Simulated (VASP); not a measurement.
Set up this calculation in VASP 6.6.1, as the native input.

* Task: relaxation of cell and atoms
* Functional: PBE
* Potentials or basis: VASP PAW PBE potentials, release 64 (Mg, Zn, O)
* Cutoff: 520 eV
* k mesh: 5 × 5 × 1
* Occupations: gaussian, width 0.15 eV
* Spin: no spin polarisation
* Further INCAR settings: PREC = Normal; LREAL = Auto; ALGO = Fast; EDIFF = 0.0001; IBRION = 2; EDIFFG = -0.08; NSW = 24; ISIF = 3

The structure of MgZn2O3 lies in POSCAR:

```
MgZn2O3
1.0
    3.2600000000      0.0000000000      0.0000000000
   -1.6300000000      2.8232428200      0.0000000000
    0.0000000000      0.0000000000     15.5000000000
Mg Zn O
2 4 6
Direct
    0.3333333300      0.6666666700      0.0000000000
    0.6666666700      0.3333333300      0.5000000000
    0.3333333300      0.6666666700      0.6666700000
    0.6666666700      0.3333333300      0.8333300000
    0.6666666700      0.3333333300      0.1666700000
    0.3333333300      0.6666666700      0.3333300000
    0.3333333300      0.6666666700      0.1270000000
    0.3333333300      0.6666666700      0.7936700000
    0.6666666700      0.3333333300      0.9603300000
    0.6666666700      0.3333333300      0.6270000000
    0.6666666700      0.3333333300      0.2936700000
    0.3333333300      0.6666666700      0.4603300000
```

The cell was built by a generator and needn't be a form met in nature.

These files were run (other wordings do the same):

INCAR

```
SYSTEM = MgZn2O3
  ALGO = Fast
  EDIFF = 1E-4
  EDIFFG = -0.08
  ENCUT = 520
  GGA = PE
  IBRION = 2
  ISIF = 3
  ISMEAR = 0
  LASPH = .True.
  LCHARG = .False.
  LREAL = Auto
  LWAVE = .False.
  NELM = 60
  NSW = 24
  PREC = Normal
  SIGMA = 0.15
```

KPOINTS

```
k-points
0
Gamma
  5 5 1
  0 0 0
```

Potentials or basis: VASP PAW PBE potentials, release 64 (Mg, Zn, O).

Launch:

```sh
$ cat potpaw_PBE.64/Mg/POTCAR potpaw_PBE.64/Zn/POTCAR potpaw_PBE.64/O/POTCAR > POTCAR
$ mpirun -np 1 vasp_std > vasp.out
```

Results of the run:

```
Relaxed volume                         : 12.35 Å³/atom
Relaxed cell                           : a = 3.297 Å, b = 3.297 Å, c = 15.747 Å, α = 90.00°, β = 90.00°, γ = 120.00°
Space group after relaxing (to 0.05 Å) : P6_3mc (No. 186)
Energy gained by relaxing              : 9.4 meV/atom
Ionic steps                            : 7
Pressure after relaxing                : 0.3 GPa
Largest force after relaxing           : 0.043 eV/Å
Band gap on the k mesh                 : 1.32 eV, direct
```

Caveat: the k mesh is coarse (spacing up to 0.45 Å⁻¹), so the values aren't converged; the relaxation stopped at a loose force limit of 0.08 eV/Å, so its end isn't a converged minimum.

Wall time 62 s on 1 thread of Intel(R) Xeon(R) 6975P-C (Granite Rapids) (shared host), peak memory 0.19 GiB.
